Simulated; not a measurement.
**Sn started on a Ga site in zincblende GaAs, 64 atoms, charge 0**

All numbers come from an electronic-structure code (PAW, plane waves, no spin–orbit coupling) at the single k point (¼, ¼, ¼) without its symmetry partners. The atoms were relaxed with PBEsol in a fixed cell; other functionals are single points on those atoms unless said otherwise. The valence top and gap of the host come from its small cell on a dense mesh, with the band extrema sought between the mesh points, lined up by the mean potential, PBEsol gap 0.42 eV, r²SCAN gap 0.99 eV.

Cell: a = 11.320 Å, b = 11.320 Å, c = 11.320 Å, α = 90.00°, β = 90.00°, γ = 90.00°.

Nearest atoms after relaxation, from the placed atom (for vacancies from the middle of the vacant sites): As at 2.60 Å, As at 2.60 Å, As at 2.60 Å, As at 2.61 Å.

Chemical potentials μ are those of reference phases of the elements at zero temperature by the same functional (the usual solids, diamond for C, grey Sn, and the molecules H2, N2, O2, F2, Cl2, Br2 and S8).

```csv
functional,E(defect) − E(host) − Σ nμ + q·E_VBM (eV),monopole (eV),alignment (eV),formation energy at E_F = VBM (eV),moment (μB),"wall time, shared host"
PBEsol,1.31,0.00,0.00,1.31,0.8,6.6 s on NVIDIA GB200 (relaxation)
r²SCAN,1.81,0.00,0.00,1.81,1.0,8.6 s on NVIDIA GB200
```

r²SCAN one-electron levels near the gap (the ten most localised at most), from the host's valence top:

| level (eV) | spin | filling | atoms sharing it | element of the atom with most weight |
| --- | --- | --- | --- | --- |
| -0.26 | up | 1.00 | 53.1 | spread |
| -0.26 | up | 1.00 | 53.1 | spread |
| -0.26 | down | 1.00 | 53.1 | spread |
| -0.26 | down | 1.00 | 53.1 | spread |

All elements are taken at their own reference at once; growth conditions shift these energies, within the limits that competing phases set.

One k point and a cell of this size can leave errors of several tenths of an eV in such numbers.
